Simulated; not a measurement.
input.yaml

```yaml
crystal:
  lattice:
    - [2.6737941147, 0.0, 0.0]
    - [0.0, 2.6737941147, 0.0]
    - [0.0, 0.0, 2.6737941147]
  atoms:
    - { symbol: Mo, position: [0.0, 0.0, 0.0] }
hamiltonian:
  xc: pbesol
  pseudopotentials:
    kind: paw
    paw:
      Mo: "pseudopotentials/Mo.paw"
basis:
  ecutwfc: 420
  fft_grid_basis: typed
kpoints:
  mp_grid: { grid: [14, 14, 14], shift: [0, 0, 0] }
magnetization:
  spin_polarized: false
scf:
  occupations: { method: fermi_dirac, width: 0.1 }
  lower_state_search: "off"
output:
  stress: true
```

and its output:

```
Warning: the record states the generating functional pbe (its physics header spells it `PBE`), which answers neither for hamiltonian.xc's functional nor for the pbesol family's — results may be inconsistent (PPs are generated against a specific XC)
Engine: dft, aarch64-unknown-linux-gnu
Pseudopotentials: kind: paw
Pseudopotential: Mo, paw, valence charge 14, recommended cutoff 420 eV (normal) 
Functional definition: PBEsol
  exchange = pbesol_x
  correlation = pbesol_c
Crystal: 1 atoms, lattice volume = 19.115 Å³
Basis set: ecut = 420 eV, 365 PW (Γ)
Bands: 11, of which v1, the nominal top of the filled ones, is band 7 counted from 1 (6 counted from 0)
Symmetry: 48 space group operations
Space group: Pm-3m (ITA 221), of the structure as read, at distance tolerance 2.7e-5 Å
k-points: 120 of 2744
Non-local potential: Mo, projectors of the file, l = 0: 3, l = 1: 2, l = 2: 2, l = 3: 1
PAW form: soft (Blöchl's): semilocal exchange-correlation on the pseudo side does not see the compensation charge
PAW frozen core: Mo, regenerated for the run's functional, and the local potential with it (the file was generated under x = pbe(κ = 0.804, μ = 0.2195149727645171), c = pbe(β = 0.06672455060314922))
PAW one-centre angular grid: Mo, 590 points (default); XC on 64 Gauss nodes
Initial density: superposition of atomic densities (neutral atoms: chi_scale 0, normalization atom), corrected by the library's trained network
Initial wavefunctions: pseudopotential atomic-orbital guess
Functional: x = pbesol(κ = 0.804, μ = 0.12345679012345678), c = pbesol(β = 0.046)
SCF iter   1: F=—  HF=-4896.146919 eV  |F-HF|=—  |Δ(HF+E_count)|=         —  Δρ=5.41e-3  dr2=4.13e-3  ethr=1.77e-3  ⟨swp⟩=5.0  Hψ=7741  notcnv=0
SCF iter   2: F=—  HF=-4896.145908 eV  |F-HF|=—  |Δ(HF+E_count)|=   1.01e-3  Δρ=2.69e-3  dr2=8.07e-4  ethr=2.95e-5  ⟨swp⟩=1.8  Hψ=2586  notcnv=0
SCF iter   3: F=—  HF=-4896.145756 eV  |F-HF|=—  |Δ(HF+E_count)|=   1.51e-4  Δρ=3.63e-4  dr2=1.67e-5  ethr=5.77e-6  ⟨swp⟩=2.3  Hψ=1691  notcnv=0
SCF iter   4: F=—  HF=-4896.145755 eV  |F-HF|=—  |Δ(HF+E_count)|=   1.55e-6  Δρ=3.25e-5  dr2=1.65e-7  ethr=1.20e-7  ⟨swp⟩=2.2  Hψ=1769  notcnv=0
iter 5 did not close the SCF: its close was put off for the readings that it lacked (scf_convergence_deferred on its scf_iter line)
SCF iter   5: F=-4896.145755 eV  HF=-4896.145755 eV  |F-HF|=3.33e-9  |Δ(HF+E_count)|=   8.75e-8  Δρ=6.04e-6  dr2=4.66e-9  ethr=1.18e-9  ⟨swp⟩=2.3  Hψ=2158  notcnv=0
SCF iter   6: F=-4896.145755 eV  HF=-4896.145755 eV  |F-HF|=2.73e-12  |Δ(HF+E_count)|=   1.33e-9  Δρ=1.89e-7  dr2=2.52e-12  ethr=3.33e-11  ⟨swp⟩=1.7  Hψ=4044  notcnv=0
SCF 1 converged in 6 iterations: F = -4896.145755 eV  dr2 = 2.52e-12
SCF converged after 6 iterations
Free energy (F): -4896.145755 eV
Harris-Foulkes:  -4896.145755 eV  (|F-HF|=2.73e-12)
Internal energy: -4896.102981 eV  (E = F + TS)
E sigma→0 (E₀):  -4896.124368 eV
Entropy (-TS):   -0.042774 eV (-42.774 meV/atom)
Fermi energy:    16.353297 eV
--- Per-component energies (eV) ---
  E_band       = -116.032085
  E_kinetic    = 437.978192
  E_local      = -988.409258  (includes V_loc(G=0)·N_el)
  E_nonlocal   = 146.324881
  E_hartree    = 329.705566
  E_xc         = -180.288580
  E_vxc        = -225.685852  (∫ρ·V_xc dr)
  E_paw        = -3144.164662  (= ΣΔE_a)
  E_vpaw       = -145.651176  (= ΣTr[D̂ρ^β])
  E_aug_tail   = 0.000043  (compensation charges beyond the density's cutoff)
  E_ewald      = -1497.458463
  E_core_change = 0.209299  (= ΣΔE_core)
  E_smearing   = -0.042774  (= −TS)
  E_closure    = 0.000000  (closes the sum)
  Σ components = -4896.145755   (vs F -4896.145755, Δ=0.00e0)
--- Stress (GPa, compression-positive) ---
      -19.128321       0.000000       0.000000
        0.000000     -19.128321       0.000000
        0.000000       0.000000     -19.128321
  P = ⅓ Tr σ = -19.1283 GPa (-191.283 kbar)
```

Time and hardware: the PBEsol equation of state behind this needed 0.71 s (wall time) on 2 threads of Arm Neoverse V2. The host was shared, and the program was a development build.
